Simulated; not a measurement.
# TaS2: the cost of one run

Method: DFT PBEsol, scalar-relativistic.

### 1 The system as given

The structure is hexagonal, space group P6_3/mmc (No. 194). The conventional cell has a = 3.314 Å, b = 3.314 Å, c = 12.097 Å, α = 90.00°, β = 90.00°, γ = 120.00°. Ta (site symmetry -6m2) has 6 S at 2.47 Å as nearest neighbours. Around S (site symmetry 3m) lie 3 Ta at 2.47 Å.

Coordinates:

```xyz
6
Lattice="3.3140 0.0000 0.0000 -1.6570 2.8700 0.0000 0.0000 0.0000 12.0970" Properties=species:S:1:pos:R:3 pbc="T T T"
Ta    0.0000    0.0000    3.0242
Ta    0.0000    0.0000    9.0727
S     0.0000    1.9133    1.4662
S     1.6570    0.9567    7.5147
S     0.0000    1.9133    4.5823
S     1.6570    0.9567   10.6308
```

Atoms are numbered in the order of the input: Ta1, Ta2, S3, S4, S5, S6.

### 2 The deformed structure

Space group P6_3/mmc before, P6_3/mmc after.

### 3 Full-potential LAPW

File input.yaml:

```yaml
crystal:
  lattice:
    - [3.3471407924, 0.0, 0.0]
    - [-1.6735703962, 2.8987089563, 0.0]
    - [0.0, 0.0, 12.097]
  atoms:
    - { symbol: Ta, position: [0.0, 0.0, 0.25] }
    - { symbol: Ta, position: [0.0, 0.0, 0.75] }
    - { symbol: S, position: [0.3333333333, 0.6666666667, 0.1212] }
    - { symbol: S, position: [0.6666666667, 0.3333333333, 0.6212] }
    - { symbol: S, position: [0.3333333333, 0.6666666667, 0.3788] }
    - { symbol: S, position: [0.6666666667, 0.3333333333, 0.8788] }
kpoints:
  mp_grid: { grid: [7, 7, 2] }
  band_path:
    path:
      - [0.0, 0.0, 0.0]
      - [0.5, 0.0, 0.0]
      - [0.3333333333, 0.3333333333, 0.0]
      - [0.0, 0.0, 0.0]
      - [0.0, 0.0, 0.5]
      - [0.5, 0.0, 0.5]
      - [0.3333333333, 0.3333333333, 0.5]
      - [0.0, 0.0, 0.5]
      - [0.5, 0.0, 0.5]
    npoints: 5
scf:
  occupations: { method: fermi_dirac, width: 0.01 }
hamiltonian:
  xc: pbesol
  pseudopotentials: { kind: all_electron, lapw: { basis_error: 0.0005 } }
output:
  forces: true
  stress: true
  eigenvalues: true
```

The run is started by

```
> dft run input.yaml --threads 2 --pin off --max-ram 8192MiB --backend cpu --events-out ev --progress --plain --runs-dir out
```

**Question.** How long does this run take on 2 threads of Arm Neoverse V1, shared host, and how much memory does it need?

About 70 s, with a peak of 0.65 GiB.
